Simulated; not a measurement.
Understanding YN in the CsCl-type structure from first principles

The computed numbers are results of r²SCAN, scalar-relativistic (no spin polarisation) in a plane-wave PAW code at 500 eV, 12×12×12 k-mesh, Gaussian smearing of 0.05 eV; PAW files: the program's generated set soft_2.

This is a trial structure; measured cells of the compound in the Crystallography Open Database are in space group Fm-3m (rock salt).

The relaxed structure (symmetry read at 0.01 Å). The structure is cubic, space group Pm-3m (No. 221). Conventional cell: a = 2.981 Å, b = 2.981 Å, c = 2.981 Å, α = 90.00°, β = 90.00°, γ = 90.00°. Around Y (site symmetry m-3m) lie 8 N at 2.58 Å. N (site symmetry m-3m) is surrounded by 8 Y at 2.58 Å. (Neighbours are counted to 15 % beyond the shortest distance.)

Results at this level of theory:

```
Volume                                                : 13.24 Å³/atom
Band gap                                              : zero (metallic)
Density of states at the Fermi level                  : 0.08 states/(eV·atom) (so small a value isn't resolved on this mesh)
Bader charges                                         : Y 1.89; N -1.89 e
Formation energy from the elements (0 K, uncorrected) : -1.02 eV/atom
Bulk modulus (Birch–Murnaghan)                        : 162 GPa
Pressure derivative B0′                               : 4.2
```

Problem. Should it be a metal or an insulator?

Solution. Formal charges Y³⁺, N³⁻ balance and leave closed shells on every ion, yet the run finds no gap: the anions' valence bands overlap the cations' empty bands by 0.5 eV on the mesh. Semilocal functionals make gaps too small, by up to about 1 eV in such compounds, so the real crystal may have a narrow gap or be a semimetal.

Problem. How ionic is it?

Solution. Bader charges against formal ones: Y +1.89 (+3), N −1.89 (−3). The cations give up 63 % of the formal charge; Bader charges stay under formal ones because the anions' density reaches into the cations' basins, the more so the higher the formal charge and the softer the anion.

Problem. How stiff is it, in energy terms?

Solution. B0·V0 = 162.2 GPa × 13.25 Å³ = 13.42 eV/atom sets the scale: near the minimum ΔE ≈ ½ B0 V0 x², with x = V/V0 − 1, and a pressure of 1.6 GPa squeezes the volume by about 1 %. At the ends of the curve: x = −4.1 % predicts 11.1 meV/atom and the run gives 12.0; x = +6.9 % predicts 32.1 meV/atom and the run gives 28.6. The lopsidedness is anharmonic: atoms resist being pushed together more than being pulled apart.

A displaced or strained copy of the relaxed cell lay 17.5 meV/atom lower, so the structure isn't a true minimum at this level.

Cost: 9 of the runs behind this (r2SCAN single point; inputs of 2 atoms) took 3.7 to 33 s of wall time each (median 5.4 s), on 2 threads of Arm Neoverse V1. Launch command: `dft run input.yaml --threads 2 --pin off --max-ram 2662MiB --backend cpu --events-out ev --progress --plain --runs-dir out`. The hosts were shared, so the times are rough. The program was a development build.
